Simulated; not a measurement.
Relaxed sheet of CdBrCl (a trial structure of the 1H type), cell area A = 12.371 Å²:

```
Cd Cl Br
1.0
     3.77959    0.00000    0.00000
    -1.88980    3.27322    0.00000
     0.00000    0.00000   32.00000
Cd Cl Br
1 1 1
Direct
  0.00000 0.00000 0.50193
  0.33333 0.66667 0.55163
  0.33333 0.66667 0.44645
```

Method: DFT PBE+D3(BJ), scalar-relativistic, plane waves, PAW. Plane waves to 420 eV, a k mesh through Γ of 9×9×1 on the computed 3-atom cell and Gaussian smearing (0.02 eV); no spin polarisation. No periodic images along c.

Under strain along x with y held, atoms relaxed, stress positive in compression; ΔE is the free energy at this smearing, of which the stress is the derivative:

| strain (%) | σxx (N/m) | σyy (N/m) | ΔE (meV/cell) | thickness (Å) |
| --- | --- | --- | --- | --- |
| -2 | 0.855 | 0.328 | 6.47 | 3.386 |
| +2 | -0.789 | -0.297 | 6.15 | 3.347 |

Problem. Which in-plane elastic constants follow from the stresses?

Solution. Central differences over Δε = 0.04 give C11 = 41.1 N/m from the stress along the strain and C12 = 15.6 N/m from the stress across it. The sheet is hexagonal, so C22 = C11: Poisson's ratio is C12/C11 = 0.38, Young's modulus (C11² − C12²)/C11 = 35 N/m and the shear modulus (C11 − C12)/2 = 12.7 N/m.

Problem. Do the energies agree?

Solution. The second difference [ΔE(−ε) + ΔE(+ε)]/(A·ε²) = (6.47 + 6.15) meV/(12.371 Å² × 0.0004) × 16.02 N/m per eV/Å² = 40.9 N/m should equal C11 = 41.1 N/m; they differ by 0.6 %, so the two routes agree. The stress in compression and in tension differ in size because of the third-order constants.

Problem. The unstrained thickness between the outer atoms is 3.366 Å. How does it respond?

Solution. d ln t/dε = (3.347 − 3.386)/(3.366 × 0.04) = -0.29: the sheet thins as it is stretched, as its bonds turn towards the plane.

Problem. The gap on the k mesh is 2.490 eV at −2 %, 2.534 eV unstrained and 2.481 eV at +2 %. What is its slope?

Solution. On the stretched side -26 meV a percent, on the compressed side 22 meV a percent. The slopes differ, though both band edges stay at the same k points of the mesh: the gap curves with strain, or bands of different character cross there.

Wall times with 3 atoms in the input, where recorded: PBE+D3(BJ) cell relaxation, 32 s; PBE+D3(BJ) relaxation (3 runs), 90 s to 5.9 min each. They ran on one thread (processor not recorded). The times give a sense of scale, and aren't a controlled comparison. The program was a development build.
